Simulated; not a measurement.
# CdO and its competing phases

Method: DFT PBE, scalar-relativistic, plane waves, PAW. Settings: cutoff 420 eV, Γ-centred meshes spaced at most about 0.3 Å⁻¹, and about 0.25 Å⁻¹ or finer for metals (2π included), Gaussian smearing. No spin polarisation.

Formation energies are uncorrected and refer to the elements' standard structures at the same level (O₂ as a molecule).

Temperature and zero-point effects are left out. The k mesh leaves some 4 meV/atom of noise in the energy of each metallic cell.

The competitors are the elements and 2 reference phases of this chemical system (from databases or known types: CdO, CdO2), relaxed at the same level; other known phases may be missing.

The candidate was reached from: 4-connected net, two elements alternating.

```
CELL_PARAMETERS angstrom
3.64597 0.00000 0.00000
-1.82299 3.15750 0.00000
0.00000 0.00000 11.75587
ATOMIC_POSITIONS crystal
Cd 0.66667 0.33333 0.84467
Cd 0.33333 0.66667 0.34467
Cd 0.00000 0.00000 0.59494
Cd 0.00000 0.00000 0.09494
O 0.66667 0.33333 0.65542
O 0.33333 0.66667 0.15542
O 0.00000 0.00000 0.40497
O 0.00000 0.00000 0.90497
```

Question: Is it stable, and against what?

Answer: Too close to call. Its formation energy is -1.001 eV/atom. The lowest competing phase at this composition is this:

```tsv
phase	space group	source	share of atoms	ΔE_f (eV/atom)
CdO	Fm-3m (No. 225)	textbook type	1.0000	-1.010
```

The candidate lies level with this phase within the noise. The candidate matches no cell in the subsets of the Crystallography Open Database and the Materials Project at hand. Checks: no imaginary mode on a 2×2×1 q mesh.
